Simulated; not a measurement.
SnSe2 built on the rutile prototype at its r2SCAN geometry, run at 4 levels of theory. Spin-unpolarised throughout. Whether this structure exists isn't addressed.

The LDA input:
```yaml
crystal:
  lattice:
    - [6.5024438821, 0.0, 0.0]
    - [0.0, 6.5024438821, 0.0]
    - [0.0, 0.0, 3.9541951906]
  atoms:
    - { symbol: Sn, position: [0.0, 0.0, 0.0] }
    - { symbol: Sn, position: [0.5, 0.5, 0.5] }
    - { symbol: Se, position: [0.3072983668, 0.3072983668, 0.0] }
    - { symbol: Se, position: [0.1927016332, 0.8072983668, 0.5] }
    - { symbol: Se, position: [0.8072983668, 0.1927016332, 0.5] }
    - { symbol: Se, position: [0.6927016332, 0.6927016332, 0.0] }
kpoints:
  mp_grid: { grid: [4, 4, 6] }
  band_path:
    path:
      - [0.0, 0.0, 0.0]
      - [0.0, 0.5, 0.0]
      - [0.5, 0.5, 0.0]
      - [0.0, 0.0, 0.5]
      - [0.0, 0.5, 0.5]
      - [0.5, 0.5, 0.5]
      - [0.0, 0.0, 0.1666666667]
      - [0.2, 0.2, 0.0]
    npoints: 1
hamiltonian:
  xc: lda
scf:
  occupations: { method: fermi_dirac, width: 0.02 }
  n_extra_bands: 5
output:
  forces: true
  stress: true
  eigenvalues: true
```

Main results, then, where recorded, the levels near the gap in eV from the Fermi energy (columns number the bands from 0), one row a point of the path (Γ, X, M, Z, R, A, Γ–Z (0.33), M–Γ (0.60)):
```
Crystal: 6 atoms, lattice volume = 167.190 Å³
Symmetry: 16 space group operations
Space group: P42/mnm (ITA 136)
```
```
Basis set: ecut = 420 eV, 3297 PW (Γ)
Bands: 51, of which v1, the nominal top of the filled ones, is band 46 counted from 1 (45 counted from 0)
k-points: 24 of 96
Free energy (F): -33292.746712 eV
Internal energy: -33292.745334 eV  (E = F + TS)
E sigma→0 (E₀):  -33292.746023 eV
Entropy (-TS):   -0.001378 eV (-0.230 meV/atom)
Fermi energy:    7.112587 eV
--- Forces (eV/Å), atoms counted from 1 ---
  atom   1  Sn      0.00000      0.00000      0.00000
  atom   2  Sn      0.00000      0.00000      0.00000
  atom   3  Se    -0.04159    -0.04159      0.00000
  atom   4  Se      0.04159    -0.04159      0.00000
  atom   5  Se    -0.04159      0.04159      0.00000
  atom   6  Se      0.04159      0.04159      0.00000
--- Stress (GPa, compression-positive) ---
       -1.972390       0.000000       0.000000
        0.000000      -1.972390       0.000000
        0.000000       0.000000      -1.740570
  P = ⅓ Tr σ = -1.8951 GPa (-18.951 kbar)
```
```tsv
band_43	band_44	band_45	band_46	band_47	band_48
-0.997	-0.406	-0.406	0.319	1.206	2.332
-0.883	-0.643	-0.643	0.484	0.484	2.998
-1.069	-1.059	-1.059	0.489	0.489	3.468
-1.387	-1.299	-1.299	0.679	0.679	4.467
-0.851	-0.817	-0.817	1.335	1.335	1.915
-1.003	-0.696	-0.696	0.184	0.184	4.133
-0.383	-0.383	0.078	0.107	2.105	3.275
-0.875	-0.589	-0.174	-0.096	1.009	2.585
```

With LDA the bands overlap by 0.17 eV (counted from 1, band 46 peaks at Γ–Z (0.33 of the way from Γ) and band 47 bottoms out at M–Γ (0.60 of the way from M)): no gap.

Question: Another run on the same cell gave
```
Basis set: ecut = 500 eV, 4227 PW (Γ)
Bands: 51, of which v1, the nominal top of the filled ones, is band 46 counted from 1 (45 counted from 0)
k-points: 24 of 96
Free energy (F): -33991.082649 eV
Internal energy: -33991.081710 eV  (E = F + TS)
E sigma→0 (E₀):  -33991.082180 eV
Entropy (-TS):   -0.000939 eV (-0.157 meV/atom)
Fermi energy:    7.260359 eV
--- Forces (eV/Å), atoms counted from 1 ---
  atom   1  Sn      0.00000      0.00000      0.00000
  atom   2  Sn      0.00000      0.00000      0.00000
  atom   3  Se    -0.00313    -0.00313      0.00000
  atom   4  Se      0.00313    -0.00313      0.00000
  atom   5  Se    -0.00313      0.00313      0.00000
  atom   6  Se      0.00313      0.00313      0.00000
--- Stress (GPa, compression-positive) ---
       -0.013573       0.000000       0.000000
        0.000000      -0.013573       0.000000
        0.000000       0.000000       0.022700
  P = ⅓ Tr σ = -0.0015 GPa (-0.015 kbar)
```
```tsv
band_43	band_44	band_45	band_46	band_47	band_48
-1.161	-0.551	-0.551	0.180	1.537	2.805
-1.046	-0.727	-0.727	0.656	0.656	3.454
-1.223	-1.219	-1.219	0.741	0.741	3.906
-1.518	-1.451	-1.451	0.928	0.928	4.883
-1.002	-0.985	-0.985	1.554	1.554	2.333
-1.155	-0.859	-0.859	0.401	0.401	4.582
-0.536	-0.536	-0.031	0.148	2.434	3.736
-1.038	-0.739	-0.281	-0.069	1.331	3.038
```
Which level of theory and mesh gave it?

Answer: It is r2SCAN, on 4×4×6; the blocks that differ from the first input, but for the band path:
```yaml
hamiltonian:
  xc: r2scan
```
r2SCAN gives no gap: the lowest nominally empty band dips 0.04 eV below the top of the last filled one (its bottom at M–Γ (0.60 of the way from M), the top at Γ–Z (0.33 of the way from Γ)), so the cell is a metal or semimetal at this level. The mean stress is close to zero (0.00 GPa).

HSE06. Against the first input these blocks differ (the band path and keys that only write files left aside):
```yaml
kpoints:
  mp_grid: { grid: [2, 2, 4] }
hamiltonian:
  xc: hse06
```

```
Basis set: ecut = 420 eV, 3297 PW (Γ)
Bands: 51, of which v1, the nominal top of the filled ones, is band 46 counted from 1 (45 counted from 0)
k-points: 9 of 16
Exchange kernel: α = 0.2500, screened, ω = 0.2079 Å⁻¹, Wigner–Seitz truncation, v(0) = 1012.1016 eV·Å³, q-mesh 2×2×4
hybrid outer 1: dexx = +2.864e-2 eV, tail = 3.42e-4 eV
hybrid outer 2: dexx = +3.069e-6 eV, tail = 1.16e-7 eV, Δε = 3.38e-3 eV, ΔF = 6.03e-4 eV/Å
hybrid outer 3: dexx = +2.848e-9 eV, tail = 1.97e-9 eV, Δε = 1.37e-4 eV, ΔF = 1.41e-4 eV/Å
Free energy (F): -33939.674963 eV
Fermi energy:    6.944052 eV
--- Forces (eV/Å), atoms counted from 1 ---
  atom   1  Sn      0.00000      0.00000      0.00000
  atom   2  Sn      0.00000      0.00000      0.00000
  atom   3  Se      0.07061      0.07061      0.00000
  atom   4  Se    -0.07061      0.07061      0.00000
  atom   5  Se      0.07061    -0.07061      0.00000
  atom   6  Se    -0.07061    -0.07061      0.00000
--- Stress (GPa, compression-positive) ---
       -0.749260       0.000000       0.000000
        0.000000      -0.749260       0.000000
        0.000000       0.000000       0.080888
  P = ⅓ Tr σ = -0.4725 GPa (-4.725 kbar)
```
```tsv
band_43	band_44	band_45	band_46	band_47	band_48
-1.000	-0.515	-0.515	0.266	2.056	3.220
-0.893	-0.677	-0.677	1.061	1.061	3.931
-1.307	-1.085	-1.085	1.219	1.219	4.408
-1.620	-1.566	-1.566	1.476	1.476	5.478
-1.065	-0.874	-0.874	2.105	2.105	2.747
-1.213	-0.926	-0.926	0.892	0.892	5.116
-0.489	-0.489	0.021	0.552	3.046	4.212
-0.884	-0.732	-0.241	0.200	1.837	3.483
```

HSE06 gives an indirect gap of 0.18 eV, from Γ–Z (0.33 of the way from Γ) to M–Γ (0.60 of the way from M); the least direct gap is 0.44 eV at M–Γ (0.60 of the way from M). With the atoms held, the mean pressure is -0.5 GPa (compression positive). The stress of a hybrid is loosely converged here.

Question: Another run on the same cell gave
```
Basis set: ecut = 420 eV, 3297 PW (Γ)
Bands: 51, of which v1, the nominal top of the filled ones, is band 46 counted from 1 (45 counted from 0)
k-points: 9 of 16
hybrid outer 1: dexx = +4.635e-2 eV, tail = 3.91e-4 eV
hybrid outer 2: dexx = +1.193e-5 eV, tail = 2.47e-7 eV, Δε = 4.68e-3 eV, ΔF = 5.27e-4 eV/Å
hybrid outer 3: dexx = +5.575e-9 eV, tail = 3.57e-9 eV, Δε = 6.51e-5 eV, ΔF = 6.47e-5 eV/Å
Free energy (F): -33937.874987 eV
Fermi energy:    6.343288 eV
--- Forces (eV/Å), atoms counted from 1 ---
  atom   1  Sn      0.00000      0.00000      0.00000
  atom   2  Sn      0.00000      0.00000      0.00000
  atom   3  Se      0.08422      0.08422      0.00000
  atom   4  Se    -0.08422      0.08422      0.00000
  atom   5  Se      0.08422    -0.08422      0.00000
  atom   6  Se    -0.08422    -0.08422      0.00000
--- Stress (GPa, compression-positive) ---
       -0.908876       0.000000       0.000000
        0.000000      -0.908876       0.000000
        0.000000       0.000000      -0.143112
  P = ⅓ Tr σ = -0.6536 GPa (-6.536 kbar)
```
```tsv
band_43	band_44	band_45	band_46	band_47	band_48
-0.677	-0.274	-0.274	1.034	3.003	4.149
-0.637	-0.415	-0.415	1.953	1.953	4.870
-1.083	-0.839	-0.839	2.135	2.135	5.355
-1.420	-1.352	-1.352	2.414	2.414	6.446
-0.849	-0.615	-0.615	3.053	3.053	3.671
-0.991	-0.704	-0.704	1.811	1.811	6.071
-0.235	-0.235	0.497	1.284	4.002	5.129
-0.623	-0.474	0.310	0.773	2.781	4.387
```
Which level of theory and mesh gave it?

Answer: It is PBE0, judged by the exchange loop and the size of the gap (a near hybrid could fit too), on 2×2×4; the blocks that differ from the first input, but for the band path:
```yaml
kpoints:
  mp_grid: { grid: [2, 2, 4] }
hamiltonian:
  xc: pbe0
scf:
  occupations: { method: fixed }
  n_extra_bands: 5
```
The PBE0 gap is indirect, 0.28 eV (Γ–Z (0.33 of the way from Γ) to M–Γ (0.60 of the way from M)), below the direct gap of 0.46 eV at M–Γ (0.60 of the way from M). The mean pressure at these positions is -0.7 GPa, compression counted positive. (The program warns that its thresholds are loose for a hybrid's stress.)

Small level splittings and stresses of the hybrids carry the error of their coarser meshes.

Totals of different functionals can't be compared.

No spin-orbit coupling is included; it can move band edges with weight on the heavy atoms by tenths of an eV.

Where bands overlap, v1 and c1 are numbered by the electron count and aren't everywhere filled or empty.

The meshes of the hybrids are coarse, so their gaps aren't converged to the digits shown.

Wall time of the runs with 6 atoms in the input, where recorded: LDA single point, 7.3 s; r2SCAN single point, 15 s; PBE band structure, 15 s; PBE relaxation, 39 s; r2SCAN relaxation, 62 s. They ran on 2 threads (processor not recorded). Launch command: `dft run input.yaml --threads 2 --pin off --max-ram 29491MiB --backend cpu --events-out ev --progress --plain --runs-dir out`. The times give a sense of scale, and aren't a controlled comparison. The program was a development build.
